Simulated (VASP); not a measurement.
## HfTe2: single point with PBE+D3(BJ)

The system is HfTe2, a slab with vacuum.

```xyz
6
Lattice="3.8653 0.0000 0.0000 -1.9327 3.3475 0.0000 0.0000 0.0000 24.9182" Properties=species:S:1:pos:R:3 pbc="T T T"
Hf    0.0000    0.0000    6.3546
Hf   -0.9663    6.1371   13.9437
Te    0.0000    2.2317    8.2091
Te    0.0000    2.2317    4.5000
Te   -0.9663    3.9054   15.7982
Te   -0.9663    3.9054   12.0891
```

The cell was built by a generator and needn't be a form met in nature.

The cell isn't the ideal one: upper layer slid by (0/6, 3/6) of the cell.

| Item | Value |
| --- | --- |
| Program | VASP 6.6.1 |
| Task | single point |
| Functional | PBE |
| Dispersion | D3(BJ) |
| Potentials or basis | VASP PAW PBE potentials, release 64 (Hf_pv, Te) |
| Cutoff | 520 eV |
| k mesh | 9 × 9 × 1 |
| Occupations | gaussian, width 0.05 eV |
| Spin | no spin polarisation |
| Dipole correction | yes |
| Further INCAR settings | ALGO = Fast; EDIFF = 1e-06; NBANDS = 31 |

```json
{
 "Largest force": "0.067 eV/Å",
 "Band gap on the k mesh": "0.20 eV, indirect (least direct gap 0.62 eV)",
 "Dispersion energy per atom": "-0.349 eV"
}
```

Forces on the atoms (eV/Å):
```
Hf  -0.002 -0.001  0.054
Hf   0.002  0.001 -0.054
Te  -0.005 -0.003  0.067
Te   0.003  0.002  0.024
Te  -0.003 -0.002 -0.024
Te   0.005  0.003 -0.067
```

Levels at points of the mesh, in eV from the valence-band top:
```tsv
k point	band 20	band 21	band 22	band 23	band 24	band 25
(0.00, 0.00, 0.00)	-0.02	-0.01	0.00	1.23	1.56	3.32
```

It took 5.2 min on 1 thread of Intel(R) Xeon(R) Platinum 8488C (Sapphire Rapids) (shared host), peak memory 0.55 GiB.

Caveat: spin-orbit coupling is left out, which moves the levels of the heavy elements.
